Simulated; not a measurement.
# LaTe2 under several functionals and dispersion corrections (calculated)

Starting cell:

```
CELL_PARAMETERS angstrom
4.55169 0.00000 0.00000
0.00000 4.55169 0.00000
0.00000 0.00000 9.19340
ATOMIC_POSITIONS crystal
La 0.50000 0.00000 0.27366
La 0.00000 0.50000 0.72634
Te 0.50000 0.00000 0.63429
Te 0.00000 0.50000 0.36571
Te 0.00000 0.00000 0.00000
Te 0.50000 0.50000 0.00000
```

Plane waves and PAW, scalar-relativistic (no spin–orbit coupling), 6×6×4 k-mesh. No spin polarisation. In the setting of the table the starting cell (space group P4/nmm) has 4.552 × 4.552 × 9.193 Å. Each functional was followed to zero pressure with shape and atoms relaxed, then fitted over four more volumes within ±4 % of it.

**Question.** Order the functionals by equilibrium volume, smallest first.
A. revPBE + D3(BJ)
B. RPBE + D4
C. LDA

**Answer.** C (29.99 Å³/atom), A (30.38 Å³/atom), B (30.72 Å³/atom).

**Question.** What are the cells and stiffnesses?

**Answer.** 
```csv
functional,V0 (Å³/atom),cell,B0 (GPa),B′ from the pressures,gap on the mesh,cutoff (eV)
revPBE + D3(BJ),30.38,4.484 × 4.484 × 9.061 Å,59,4.5,zero (metallic on this mesh),420
LDA,29.99,4.468 × 4.468 × 9.018 Å,64,4.4,zero (metallic on this mesh),420
RPBE + D4,30.72,4.507 × 4.507 × 9.077 Å,57,4.5,zero (metallic on this mesh),420
```

The volumes span 2.4 %, from LDA to RPBE + D4, and the stiffness falls as the cell grows.

Points behind the fit for RPBE + D4:

```csv
V (Å³/atom),E − Emin (meV/atom),P (GPa)
29.498,9.34,2.55
30.112,2.20,1.19
30.727,0.00,-0.03
31.341,2.14,-1.10
31.956,8.21,-2.08
```

Run times: 18 of the runs behind this (inputs of 6 atoms) took 6.8 to 15 s of wall time each (median 11 s), on 8 threads of Arm Neoverse V1. Launch command: `dft run input.yaml --threads 8 --pin off --max-ram 12288MiB --backend cpu --events-out ev --progress --plain --runs-dir out`. The hosts were shared, so the times are rough. The program was a development build.
